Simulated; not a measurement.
An input (plane waves, PAW) for zircon-structured LuPO4 that has something wrong with it:

```yaml
crystal:
  lattice:
    - [-3.3980565643, 3.3980565643, 2.9773289889]
    - [3.3980565643, -3.3980565643, 2.9773289889]
    - [3.3980565643, 3.3980565643, -2.9773289889]
  atoms:
    - { symbol: P, position: [0.5, 0.5, 0.0] }
    - { symbol: P, position: [0.25, 0.75, 0.5] }
    - { symbol: Lu, position: [0.75, 0.25, 0.5] }
    - { symbol: Lu, position: [0.0, 0.0, 0.0] }
    - { symbol: O, position: [0.1613130999, 0.3379413949, 0.823371705] }
    - { symbol: O, position: [0.5886869001, 0.9120586051, 0.676628295] }
    - { symbol: O, position: [0.2354303101, 0.9120586051, 0.323371705] }
    - { symbol: O, position: [0.5145696899, 0.3379413949, 0.176628295] }
    - { symbol: O, position: [0.6620586051, 0.8386869001, 0.176628295] }
    - { symbol: O, position: [0.0879413949, 0.7645696899, 0.676628295] }
    - { symbol: O, position: [0.0879413949, 0.4113130999, 0.323371705] }
    - { symbol: O, position: [0.6620586051, 0.4854303101, 0.823371705] }
basis:
  ecutwfc: 500
  ecutrho_ratio: 4
kpoints:
  mp_grid: { grid: [4, 4, 4] }
hamiltonian:
  xc: r2scan
scf:
  occupations: { method: gaussian, width: 0.05 }
  convergence: { dr2_threshold: -1.0e-06 }
  max_iter: 100
output:
  forces: true
  stress: true
```

Launched as:
```sh
dft run input.yaml --threads 4 --pin off --max-ram 8192MiB --backend cpu --events-out ev --progress --plain --runs-dir out
```

**Question.** What is wrong with it?

**Answer.** A threshold that can't be met. Against the sound input: scf.convergence.dr2_threshold: -1e-06 (the cap on iterations is only a precaution).

What the program printed:

```
Error: invalid value for `scf.convergence.dr2_threshold`: must be finite and > 0; got -0.000001 eV
```

The input was refused before any iteration. Cost: 0.03 s on 4 threads of Arm Neoverse V2 (shared host), peak memory 0.03 GiB. The run before the change (r²SCAN, 500 eV, 4×4×4 mesh) gave:

```tsv
run	P (GPa)	gap on the mesh (eV)	cell moment (μB)	largest force component (eV/Å)
sound	0.0	6.87	–	0.001
```

The start was a prototype's sites filled with these elements; the Crystallography Open Database holds the compound in this structure.

Of that run: Kohn–Sham gaps of semilocal functionals lie under measured ones, often by a third or more.
